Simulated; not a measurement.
An input:

```yaml
crystal:
  lattice:
    - [6.8223984842, 0.0, 0.0]
    - [0.0, 6.8223984842, 0.0]
    - [0.0, 0.0, 6.8223984842]
  atoms:
    - { symbol: Na, position: [1.0, 1.0, 1.0] }
    - { symbol: Na, position: [0.5, 0.5, 0.5] }
    - { symbol: Na, position: [0.25, 0.0, 0.5] }
    - { symbol: Na, position: [0.75, 1.0, 0.5] }
    - { symbol: Na, position: [0.5, 0.25, 1.0] }
    - { symbol: Na, position: [0.5, 0.75, 1.0] }
    - { symbol: Na, position: [0.0, 0.5, 0.25] }
    - { symbol: Na, position: [0.0, 0.5, 0.75] }
hamiltonian:
  xc: rpbe
  pseudopotentials:
    kind: paw
    paw:
      Na: "pseudopotentials/Na.paw"
basis:
  ecutwfc: 420
  fft_grid_basis: typed
kpoints:
  mp_grid: { grid: [5, 5, 5], shift: [0, 0, 0] }
magnetization:
  spin_polarized: false
scf:
  occupations: { method: fermi_dirac, width: 0.1 }
output:
  write_density: true
  write_potential: true
  elf: true
  volumetric_format: npy
```

and its output:

```
Engine: dft, aarch64-unknown-linux-gnu
Pseudopotentials: kind: paw
Pseudopotential: Na, paw, valence charge 9, recommended cutoff 420 eV (normal) 
Functional definition: RPBE
  parameter kappa = 0.804
  parameter beta = 0.06672455060314922
  exchange = rpbe_x(kappa = kappa, mu = beta*pi^2/3)
  correlation = pbe_c(beta = beta)
Crystal: 8 atoms, lattice volume = 317.549 Å³
Basis set: ecut = 420 eV, 6187 PW (Γ)
Bands: 44, of which v1, the nominal top of the filled ones, is band 36 counted from 1 (35 counted from 0)
Symmetry: 48 space group operations
Space group: Pm-3n (ITA 223), of the structure as read, at distance tolerance 6.8e-5 Å
k-points: 10 of 125
Non-local potential: Na, projectors of the file, l = 0: 3, l = 1: 2, l = 2: 1
PAW form: soft (Blöchl's): semilocal exchange-correlation on the pseudo side does not see the compensation charge
PAW frozen core: Na, regenerated for the run's functional, and the local potential with it (the file was generated under x = pbe(κ = 0.804, μ = 0.2195149727645171), c = pbe(β = 0.06672455060314922))
PAW one-centre angular grid: Na, 110 points (default); XC on 64 Gauss nodes
Initial density: superposition of atomic densities (neutral atoms: chi_scale 0, normalization atom), corrected by the library's trained network
Initial wavefunctions: pseudopotential atomic-orbital guess
Functional: x = rpbe, c = pbe(β = 0.06672455060314922)
SCF iter   1: F=—  HF=-11912.801825 eV  |F-HF|=—  |Δ(HF+E_count)|=         —  Δρ=2.09e-3  dr2=8.14e-3  ethr=1.77e-3  ⟨swp⟩=9.5  Hψ=1868  notcnv=0
SCF iter   2: F=—  HF=-11912.798118 eV  |F-HF|=—  |Δ(HF+E_count)|=   3.71e-3  Δρ=6.71e-4  dr2=1.89e-3  ethr=1.13e-5  ⟨swp⟩=2.0  Hψ=848  notcnv=0
SCF iter   3: F=—  HF=-11912.798587 eV  |F-HF|=—  |Δ(HF+E_count)|=   4.69e-4  Δρ=3.37e-4  dr2=7.32e-4  ethr=2.62e-6  ⟨swp⟩=1.0  Hψ=440  notcnv=0
SCF iter   4: F=—  HF=-11912.798740 eV  |F-HF|=—  |Δ(HF+E_count)|=   1.53e-4  Δρ=9.57e-5  dr2=5.04e-5  ethr=1.02e-6  ⟨swp⟩=2.0  Hψ=482  notcnv=0
SCF iter   5: F=—  HF=-11912.798691 eV  |F-HF|=—  |Δ(HF+E_count)|=   4.87e-5  Δρ=2.04e-5  dr2=9.94e-7  ethr=7.01e-8  ⟨swp⟩=3.0  Hψ=930  notcnv=0
SCF iter   6: F=—  HF=-11912.798692 eV  |F-HF|=—  |Δ(HF+E_count)|=   9.53e-7  Δρ=6.27e-6  dr2=1.60e-7  ethr=1.38e-9  ⟨swp⟩=2.0  Hψ=809  notcnv=0
SCF iter   7: F=-11912.798692 eV  HF=-11912.798692 eV  |F-HF|=1.75e-8  |Δ(HF+E_count)|=   1.87e-8  Δρ=2.70e-6  dr2=3.66e-8  ethr=1.39e-10  ⟨swp⟩=6.1  Hψ=1254  notcnv=0
SCF 1 converged in 7 iterations: F = -11912.798692 eV  dr2 = 3.66e-8
SCF converged after 7 iterations
Free energy (F): -11912.798692 eV
Harris-Foulkes:  -11912.798692 eV  (|F-HF|=1.75e-8)
Internal energy: -11912.668379 eV  (E = F + TS)
E sigma→0 (E₀):  -11912.733536 eV
Entropy (-TS):   -0.130313 eV (-16.289 meV/atom)
Fermi energy:    1.616577 eV
--- Per-component energies (eV) ---
  E_band       = -1946.790625
  E_kinetic    = 960.908161
  E_local      = -11718.172132  (includes V_loc(G=0)·N_el)
  E_nonlocal   = 917.757497
  E_hartree    = 4300.916385
  E_xc         = -309.363337
  E_vxc        = -394.684344  (∫ρ·V_xc dr)
  E_paw        = -2123.187938  (= ΣΔE_a)
  E_vpaw       = -314.423545  (= ΣTr[D̂ρ^β])
  E_aug_tail   = -0.000279  (compensation charges beyond the density's cutoff)
  E_ewald      = -3941.326588
  E_core_change = -0.200149  (= ΣΔE_core)
  E_smearing   = -0.130313  (= −TS)
  E_closure    = -0.000000  (closes the sum)
  Σ components = -11912.798692   (vs F -11912.798692, Δ=0.00e0)
--- Band table (eV; the first three rows and the last of 10) ---
  k-point 0: bands = ["-51.6476", "-51.6472", "-51.6472", "-51.6452", "-51.6452", "-51.6452", "-51.6399", "-51.6399", "-23.4401", "-23.4401", "-23.4372", "-23.4070", "-23.4070", "-23.4070", "-23.4014", "-23.4014", "-23.4014", "-23.3943", "-23.3943", "-23.3943", "-23.3926", "-23.3926", "-23.3926", "-23.3907", "-23.3907", "-23.3907", "-23.3883", "-23.3883", "-23.3883", "-23.3866", "-23.3866", "-23.3866", "-1.5646", "1.6322", "1.6322", "1.6322", "1.7008", "1.7008", "1.7068", "4.4635", "4.4635", "4.4635", "4.6480", "4.6480"]
  k-point 1: bands = ["-51.6475", "-51.6473", "-51.6471", "-51.6454", "-51.6452", "-51.6452", "-51.6399", "-51.6399", "-23.4401", "-23.4389", "-23.4344", "-23.4067", "-23.4067", "-23.4050", "-23.4020", "-23.4020", "-23.4003", "-23.3982", "-23.3943", "-23.3943", "-23.3925", "-23.3925", "-23.3924", "-23.3914", "-23.3914", "-23.3909", "-23.3893", "-23.3886", "-23.3875", "-23.3875", "-23.3865", "-23.3865", "-1.4317", "0.5260", "1.7542", "1.7542", "1.8274", "1.8315", "2.9777", "3.5861", "3.5861", "3.6834", "3.8406", "4.7706"]
  k-point 2: bands = ["-51.6474", "-51.6473", "-51.6466", "-51.6459", "-51.6452", "-51.6452", "-51.6399", "-51.6399", "-23.4400", "-23.4394", "-23.4236", "-23.4098", "-23.4064", "-23.4064", "-23.4027", "-23.4027", "-23.4000", "-23.3964", "-23.3942", "-23.3942", "-23.3936", "-23.3935", "-23.3935", "-23.3923", "-23.3920", "-23.3914", "-23.3910", "-23.3910", "-23.3866", "-23.3866", "-23.3864", "-23.3864", "-1.0347", "-0.3791", "2.1135", "2.1135", "2.1940", "2.1983", "2.7541", "2.7541", "2.8604", "2.8725", "4.6430", "5.1387"]
  k-point 9: bands = ["-51.6466", "-51.6466", "-51.6466", "-51.6460", "-51.6460", "-51.6459", "-51.6399", "-51.6399", "-23.4248", "-23.4248", "-23.4244", "-23.4110", "-23.4110", "-23.4109", "-23.3999", "-23.3998", "-23.3993", "-23.3993", "-23.3982", "-23.3982", "-23.3966", "-23.3961", "-23.3923", "-23.3923", "-23.3919", "-23.3919", "-23.3901", "-23.3898", "-23.3898", "-23.3893", "-23.3892", "-23.3892", "0.0107", "0.6539", "0.6539", "0.6553", "1.2893", "1.2893", "1.2921", "1.9174", "5.5465", "5.5505", "5.5505", "6.0249"]
```

Launched by

```sh
dft run input.yaml --threads 4 --pin off --max-ram 8192MiB --backend cpu --events-out ev --progress --plain --runs-dir out
```

On 4 threads of Arm Neoverse V1 (shared host) this took about 2.1 s of wall time and 7.7 s of CPU time, with 0.59 GiB at the peak.
